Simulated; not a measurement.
## Ni: the change of pressure with volume scale

Periodic Kohn-Sham DFT of a crystal at fixed atoms, scaled to volume_scale times the given cell; pressure positive in compression, energy less spherical unpolarised free atoms, largest_vzz the field gradient of largest size among the nuclei. The results are calculated, by an electronic-structure code.

The cell before it is scaled or strained (space group P6_3/mmc, No. 194):
```
CELL_PARAMETERS angstrom
2.48520 0.00000 0.00000
-1.24260 2.15230 0.00000
0.00000 0.00000 4.08520
ATOMIC_POSITIONS crystal
Ni 0.33333 0.66667 0.25000
Ni 0.66667 0.33333 0.75000
```

Settings of every row: method frozen-core PAW; functional PBE; relativity scalar; k mesh 15x15x8; filling fermi-dirac; smearing width 0.05 eV; wave cutoff 420 eV; paw set soft_2.

Atom:
```csv
element,start moment (bohr magneton)
Ni,1.5
Ni,1.5
```

Limits: no gap: field gradients move with the k mesh; the cell comes from a prototype or a list of computed structures and needn't be the stable phase.

```csv
row,volume scale,V (Å³/atom),pressure (GPa),cell moment (bohr magneton),largest V_zz (1e21 V/m^2)
1,0.95,10.379,11.527,1.293,-0.329
2,0.975,10.653,?,?,?
3,1,10.926,0.014,1.306,-0.343
4,1.025,11.199,-4.59,1.311,-0.344
5,1.05,11.472,-8.562,1.316,-0.353
```

Question: what pressure should row 2 give?

Worked fit of pressure. Take u = (V_r/V)^(2/3) − 1 with V_r = 11.062 Å³ an atom, which is twice the finite (Eulerian) strain; such expansions in the strain, on which the Birch-Murnaghan equation of state is built, carry the rest volume and the bulk modulus. The shown rows have u = 0.0434, 0.00828, -0.00817, -0.02397. Least squares give pressure = −2.3662 + 280.35 × u + 916 × u² GPa; a straight line predicts inner rows, each left out in turn, worse (root mean square 0.63 against 0.011 GPa). The rows lie off it by 0.001, -0.004, 0.006, -0.002 (root mean square 0.0038 GPa). The pressure vanishes at u = 0.0082, or V = 10.93 Å³ an atom, and there the bulk modulus at fixed shape and fractions is B = −V dP/dV = (2/3)(1 + u) dP/du = 199 GPa. Letting shape and atoms relax would as a rule lower it, by much in layered, chain or molecular crystals. The withheld row has u = 0.02543, so the fit gives −2.3662 + 280.35 × (0.02543) + 916 × (0.02543)² = 5.355 GPa.

The calculation gave 5.35 GPa. The fit lies 0.005 GPa (0.025 % of the column's range) above it; its largest miss of a shown row is 0.006 GPa.

The other values of row 2: cell moment 1.301 bohr magneton; largest V_zz -0.336 1e21 V/m^2.

Time and hardware: 5 timed runs behind this (inputs of 2 atoms) needed 11 to 25 s of wall time each (median 12 s), on one thread (processor not recorded). The program was a development build.
